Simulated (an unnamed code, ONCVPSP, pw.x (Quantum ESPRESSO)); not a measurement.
**Equation-of-state test of one ONCV potential (Mo (Z = 42))**

- Element: molybdenum (Mo)
- Generator: ONCVPSP 4.0.1.1 (patched build)
- Type: optimised norm-conserving Vanderbilt (ONCV)
- Functional: PBE
- Relativity: scalar-relativistic
- Frozen core: [Ar] 3d10
- Valence charge: 14
- Reference configuration: 4s2 4p6 4d5 5s1
- Partial waves: 4s+5s: rc 1.65 bohr, ncon 4, nbas 9, qcut 9.7 1/bohr, 2 projectors; 4p: rc 1.95 bohr, ncon 5, nbas 10, qcut 6.8 1/bohr, 2 projectors, debl 3.5 Ha; 4d: rc 2.50 bohr, ncon 3, nbas 7, qcut 5.4 1/bohr, 3 projectors, debl 1 Ha
- Local potential: polynomial inside 1.45 bohr (lpopt 5, dvloc0 0 Ha)
- Core correction: none

Atomic tests: cutoffs needed: 26 Ha and 31 Ha (the cutoffs (Ha) at which the residual kinetic energy of the hardest occupied pseudo-wave falls to 1 and 0.1 mHa per electron); ghost test: no bound ghost flagged; no localised positive-energy state flagged; largest excitation error: +101 meV (all-electron minus pseudo) for 4s2 4p6 4d3 5s0, out of 4 test configurations.

Crystal test: fcc Mo in pw.x 7.5, no spin, 14³ k-points, Fermi–Dirac smearing 0.01 Ry, cutoffs 75/300 Ry. The reference is all-electron LAPW (unnamed code) with the same functional, mesh and smearing; V0 and B0 come from Birch–Murnaghan fits to the pressures at five volumes. Errors are pseudo minus all-electron; Δ is the rms difference of the E(V) curves that follow from these fits, minima aligned, over ±6 % about the mean V0. Mesh and smearing are coarse, so the numbers serve the comparison and aren't converged zero-temperature values; the lattice is a test structure that the element need not adopt.

| V (Å³/atom) | P all-electron (GPa) | P pseudo (GPa) |
| --- | --- | --- |
| 15.226 | 13.93 | 14.70 |
| 15.626 | 6.76 | 7.52 |
| 16.027 | 0.44 | 1.18 |
| 16.428 | -5.13 | -4.43 |
| 16.828 | -10.04 | -9.38 |

All-electron: a0 = 4.005 Å (V0 = 16.06 Å³/atom), B0 = 235.3 GPa.

Pseudopotential: mean pressure error (GPa): +0.73; a0 (Å): 4.009; a0 error (%): +0.10; B0 error (%): -0.7; Δ (meV/atom): 2.6.

Q: At the middle volume, how do free energy and pressure move when the wave cutoff is lowered (ecutrho kept at four times it)?

A:

```
cutoff (Ry)  shift of F (meV/atom)  shift of P (GPa)
         34                +1642.6            -56.50
         45                 +257.1            -13.85
         60                  +12.0             -1.07
```

Input at the middle volume:

```
&control
  calculation='scf', prefix='x', pseudo_dir='./', outdir='./tmp', tstress=.true., disk_io='none'
/
&system
  ibrav=0, nat=1, ntyp=1, ecutwfc=75, ecutrho=300, nbnd=15,
  occupations='smearing', smearing='fd', degauss=0.01
/
&electrons
  conv_thr=1e-09, mixing_beta=0.4, electron_maxstep=70
/
ATOMIC_SPECIES
Mo 1.0 Mo.UPF
CELL_PARAMETERS angstrom
  0.00000000 2.00112437 2.00112437
  2.00112437 0.00000000 2.00112437
  2.00112437 2.00112437 0.00000000
ATOMIC_POSITIONS crystal
Mo 0.0000 0.0000 0.0000
K_POINTS automatic
14 14 14 0 0 0
```

```bash
pw.x < Mo.scf.in > Mo.scf.out
```

Lines of the output:

```
Message from routine setup:
     using ibrav=0 with symmetry is DISCOURAGED, use correct ibrav instead
     lattice parameter (alat)  =       5.3480  a.u.
     unit-cell volume          =     108.1556 (a.u.)^3
     number of electrons       =        14.00
     number of Kohn-Sham states=           15
     kinetic-energy cutoff     =      75.0000  Ry
     charge density cutoff     =     300.0000  Ry
     scf convergence threshold =      1.0E-09
     Exchange-correlation= PBE
     number of k points=   104  Fermi-Dirac smearing, width (Ry)=  0.0100
     iteration #  1     ecut=    75.00 Ry     beta= 0.40
     total energy              =    -135.76922156 Ry
     estimated scf accuracy    <       0.10525420 Ry
     iteration #  2     ecut=    75.00 Ry     beta= 0.40
     total energy              =    -135.77245131 Ry
     estimated scf accuracy    <       0.01271889 Ry
     iteration #  3     ecut=    75.00 Ry     beta= 0.40
     total energy              =    -135.77393178 Ry
     estimated scf accuracy    <       0.00076441 Ry
     iteration #  4     ecut=    75.00 Ry     beta= 0.40
     total energy              =    -135.77397179 Ry
     estimated scf accuracy    <       0.00002944 Ry
     iteration #  5     ecut=    75.00 Ry     beta= 0.40
     total energy              =    -135.77397843 Ry
     estimated scf accuracy    <       0.00000033 Ry
     iteration #  6     ecut=    75.00 Ry     beta= 0.40
     total energy              =    -135.77397851 Ry
     estimated scf accuracy    <       0.00000002 Ry
     iteration #  7     ecut=    75.00 Ry     beta= 0.40
     total energy              =    -135.77397851 Ry
     estimated scf accuracy    <          8.0E-09 Ry
     iteration #  8     ecut=    75.00 Ry     beta= 0.40
     the Fermi energy is    20.5775 ev
!    total energy              =    -135.77397851 Ry
     estimated scf accuracy    <          7.6E-11 Ry
     smearing contrib. (-TS)   =      -0.00579381 Ry
     The total energy is F=E-TS. E is the sum of the following terms:
     one-electron contribution =     -19.04919257 Ry
     hartree contribution      =      17.67636457 Ry
     xc contribution           =     -15.57813225 Ry
     ewald contribution        =    -118.81722445 Ry
     convergence has been achieved in   8 iterations
          total   stress  (Ry/bohr**3)                   (kbar)     P=       11.81
     Message from routine punch:
     Nothing written, as per user request (disk_io='none')
```

The run at the middle volume (104 k-points, 8 iterations) took about 41 s on one core of a shared host (Neoverse-N1, 64 threads, 124 GiB, load 60).
